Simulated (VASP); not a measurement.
AlAs (wurtzite), LDA relaxation of cell and atoms: the unnamed code's output and VASP's

Start cell

```cif
data_structure
_symmetry_space_group_name_H-M 'P 1'
_symmetry_Int_Tables_number 1
_cell_length_a 4.0417
_cell_length_b 4.0417
_cell_length_c 6.6424
_cell_angle_alpha 90.000
_cell_angle_beta 90.000
_cell_angle_gamma 120.000
_cell_volume 93.97
loop_
_atom_site_label
_atom_site_type_symbol
_atom_site_fract_x
_atom_site_fract_y
_atom_site_fract_z
_atom_site_occupancy
Al1 Al 0.33333 0.66667 0.00022 1
Al2 Al 0.66667 0.33333 0.50022 1
As1 As 0.33333 0.66667 0.37478 1
As2 As 0.66667 0.33333 0.87478 1
```

The unnamed code printed

```
basis re-selected at this cell: Δ(F+E_penalty+E_count) = +7.775e-4 eV, ΔP = -0.012 GPa vs the last step (what re-selecting the basis moved, of the pressure what is left beyond the Pulay correction that the steps carried, after the strain that the cell walked since its last selection, with what the two solves' SCF thresholds leave and, on support functions, any second-order correction that the steps lacked; it is no measure of the basis error at this ecutwfc). The dense FFT grid was sized anew with the basis: this SCF ran on 27×27×45 points, the steps before it on 30×30×45, so part of this shift can come from that change (see relax.cell in the input reference). This SCF's stress stands 1.68e-2 GPa from its target on what of the cell is left free (relax.cell.stress_tol is 5.00e-2 GPa) and its largest allowed force component is 1.87e-3 eV/Å (relax.f_tol is 5.00e-3 eV/Å): within both
SCF converged after 6 iterations
Free energy (F): -10574.950477 eV
Harris-Foulkes:  -10574.950477 eV  (|F-HF|=1.82e-12)
Internal energy: -10574.950477 eV  (E = F + TS)
E sigma→0 (E₀):  -10574.950477 eV
Fermi energy:    7.227965 eV
--- Per-component energies (eV) ---
  E_band       = -538.654314
  E_kinetic    = 255.737908
  E_local      = -4222.377401  (includes V_loc(G=0)·N_el)
  E_nonlocal   = -1308.183326
  E_hartree    = 2255.336195
  E_xc         = -237.301264
  E_vxc        = -218.760587  (∫ρ·V_xc dr)
  E_paw        = -4394.961583  (= ΣΔE_a)
  E_vpaw       = 444.256748  (= ΣTr[D̂ρ^β])
  E_aug_tail   = 0.000009  (compensation charges beyond the density's cutoff)
  E_ewald      = -2927.462909
  E_core_change = 4.261893  (= ΣΔE_core)
  E_smearing   = -0.000000  (= −TS)
  E_closure    = 0.000000  (closes the sum)
  Σ components = -10574.950477   (vs F -10574.950477, Δ=0.00e0)
--- Forces (eV/Å), atoms counted from 1 ---
  atom   1  Al    -0.00000000    -0.00000000    -0.00187402
  atom   2  Al     0.00000000     0.00000000    -0.00187402
  atom   3  As    -0.00000000    -0.00000000     0.00187405
  atom   4  As     0.00000000     0.00000000     0.00187405
  max |Σ_I F_I| component: 5.95e-8 eV/Å
--- Stress (GPa, compression-positive) ---
        0.016784       0.000000       0.000000
       -0.000000       0.016784       0.000000
        0.000000       0.000000      -0.014757
  P = ⅓ Tr σ = 0.0063 GPa (0.063 kbar)
--- Relaxed structure (3 steps of the walk, 3 accepted, 1 SCFs on fresh bases) ---
  F+E_penalty+E_count = -10574.95047726 eV   max|allowed force component| = 1.874e-3 eV/Å   (the final SCF, on the basis selected at the relaxed cell)
  cell:  # Å, volume = 89.1659 Å³
    - [3.972201167805129, 0.0, -2.2828826134174303e-34]
    - [-1.9861005839025645, 3.4400271202614556, 1.1414413067087151e-34]
    - [-3.751801684327503e-34, 0.0, 6.525380868473716]
  atoms:
    - { symbol: Al, position: [0.3333333333333333, 0.6666666666666666, 0.00022074234919068427] }
    - { symbol: Al, position: [0.6666666666666666, 0.3333333333333333, 0.5002207423491906] }
    - { symbol: As, position: [0.3333333333333333, 0.6666666666666666, 0.3747792576508093] }
    - { symbol: As, position: [0.6666666666666666, 0.3333333333333333, 0.8747792576508092] }
```

Datasets and cutoffs are each program's own. VASP's cell holds 16 valence electrons and the unnamed code's 36. LDA means the Perdew–Zunger form with relativistic exchange in VASP and the Perdew–Wang form in the unnamed code.

Problem. What does VASP give for the same cell and level of theory?

Solution. relaxed cell vector lengths 3.979, 3.979, 6.535 Å; relaxed cell volume 89.59 Å³.

From OUTCAR

```
k-points           NKPTS =     21   k-points in BZ     NKDIM =     21   number of bands    NBANDS=     16

   NELECT =      16.0000    total number of electrons

   dimension x,y,z NGX =    32 NGY =   32 NGZ =   54
   dimension x,y,z NGXF=    64 NGYF=   64 NGZF=  108

  energy-cutoff  :      600.00
  volume of cell :       89.59
      direct lattice vectors                 reciprocal lattice vectors
     3.978578559  0.000000000  0.000000000     0.251346049  0.145114709  0.000000000
    -1.989289280  3.445550103  0.000000000     0.000000000  0.290229418  0.000000000
     0.000000000  0.000000000  6.535205817     0.000000000  0.000000000  0.153017369

 k-points in reciprocal lattice and weights: KPOINTS created by Atomic Simulation Env
   0.00000000  0.00000000  0.00000000       0.007
   0.16666667 -0.00000000  0.00000000       0.042
   0.33333333  0.00000000  0.00000000       0.042
   0.50000000 -0.00000000  0.00000000       0.021
   0.16666667  0.16666667  0.00000000       0.042
   0.33333333  0.16666667  0.00000000       0.083
   0.33333333  0.33333333  0.00000000       0.014
   0.00000000  0.00000000  0.25000000       0.014
   ...

 E-fermi :   4.3864

 k-point     1 :       0.0000    0.0000    0.0000
  band No.  band energies     occupation
      1      -8.0827      2.00000
      2      -6.6379      2.00000
      3      -1.7743      2.00000
      4       3.0026      2.00000
      5       3.0026      2.00000
      6       3.8666      2.00000
      7       3.9918      2.00000
      8       3.9918      2.00000
      9       5.7125      0.00000
     10       5.9886      0.00000
     11       7.9404      0.00000
     12       7.9404      0.00000
     13       8.3990      0.00000
     14       9.5750      0.00000
     15       9.5750      0.00000
     16      11.2266      0.00000

 k-point     2 :       0.1667   -0.0000    0.0000
  band No.  band energies     occupation
      1      -7.8394      2.00000
      2      -6.4676      2.00000
      3      -1.5617      2.00000
      4       1.4029      2.00000
      5       2.2805      2.00000
      6       2.5601      2.00000
      7       3.5836      2.00000
      8       3.7442      2.00000
      9       6.5742      0.00000
     10       7.1011      0.00000
     11       8.1639      0.00000
     12       8.4711      0.00000
     13       8.5753      0.00000
     14       9.7771      0.00000
     15       9.9585      0.00000
     16      10.5077      0.00000

 k-point     3 :       0.3333    0.0000    0.0000
  band No.  band energies     occupation
      1      -7.1980      2.00000
      2      -6.1331      2.00000
      3      -1.3322      2.00000
      4      -0.0280      2.00000
      5       0.3134      2.00000
      6       1.9424      2.00000
      7       2.6655      2.00000
      8       3.2728      2.00000
      9       5.9317      0.00000
     10       7.2424      0.00000
     11       7.9118      0.00000
     12       8.6844      0.00000
     13       9.1127      0.00000
     14      10.9271      0.00000
     15      11.3670      0.00000
     16      12.0889      0.00000

 k-point     4 :       0.5000   -0.0000    0.0000
  band No.  band energies     occupation
      1      -6.6683      2.00000
      2      -6.0787      2.00000
      3      -1.5978      2.00000
      4      -0.7645      2.00000
      5       0.3539      2.00000
      6       1.6999      2.00000
      7       1.8557      2.00000
      8       3.0659      2.00000
      9       5.6207      0.00000
     10       6.9713      0.00000
     11       7.7208      0.00000
     12       8.5495      0.00000
     13       9.8897      0.00000
     14      10.7427      0.00000
     15      11.3786      0.00000
     16      12.6325      0.00000

 k-point     5 :       0.1667    0.1667    0.0000
  band No.  band energies     occupation
      1      -7.3914      2.00000
      2      -6.2086      2.00000
      3      -1.2823      2.00000
      4       0.4289      2.00000
      5       0.6933      2.00000
      6       1.7062      2.00000
      7       2.9249      2.00000
      8       3.0382      2.00000
      9       7.4102      0.00000
     10       7.7673      0.00000
     11       8.0014      0.00000
     12       8.2482      0.00000
     13       9.0830      0.00000
     14       9.7134      0.00000
     15      10.0962      0.00000
     16      11.4286      0.00000

 k-point     6 :       0.3333    0.1667    0.0000
  band No.  band energies     occupation
      1      -6.7117      2.00000
      2      -6.0456      2.00000
      3      -1.3494      2.00000
      4      -0.5246      2.00000
      5       0.3478      2.00000
      6       0.8902      2.00000
      7       2.0570      2.00000
      8       2.2348      2.00000
      9       6.7058      0.00000
     10       7.3599      0.00000
     11       8.5988      0.00000
     12       9.1193      0.00000
     13       9.9331      0.00000
     14      10.9148      0.00000
     15      11.0303      0.00000
     16      11.5098      0.00000

 ...

  Total        0.0049644      0.0049644     -0.0135984      0.0000000      0.0000000      0.0000000
  in kB        0.0887839      0.0887839     -0.2431934      0.0000000      0.0000000      0.0000000
  external PRESSURE =      -0.0218752 kB  Pullay stress =       0.0000000 kB

 POSITION                                       TOTAL-FORCE (eV/Angst)
 -----------------------------------------------------------------------------------
      0.00000      2.29703      0.00124         0.000000      0.000000      0.001489
      1.98929      1.14852      3.26884        -0.000000     -0.000000      0.001489
      0.00000      2.29703      2.44946         0.000000      0.000000     -0.001489
      1.98929      1.14852      5.71706        -0.000000      0.000000     -0.001489
 -----------------------------------------------------------------------------------
    total drift:                               -0.000000     -0.000000      0.000874

  FREE ENERGIE OF THE ION-ELECTRON SYSTEM (eV)
  ---------------------------------------------------
  free  energy   TOTEN  =       -20.9989092206 eV

  energy  without entropy=      -20.9989092206  energy(sigma->0) =      -20.99890922
```

The LDA relaxation behind this (4 atoms in its input) took 35 s of wall time on one MPI rank of Intel Xeon Platinum 8488C. Launch command: `mpirun -np 1 vasp_std`. The host was shared with other jobs.
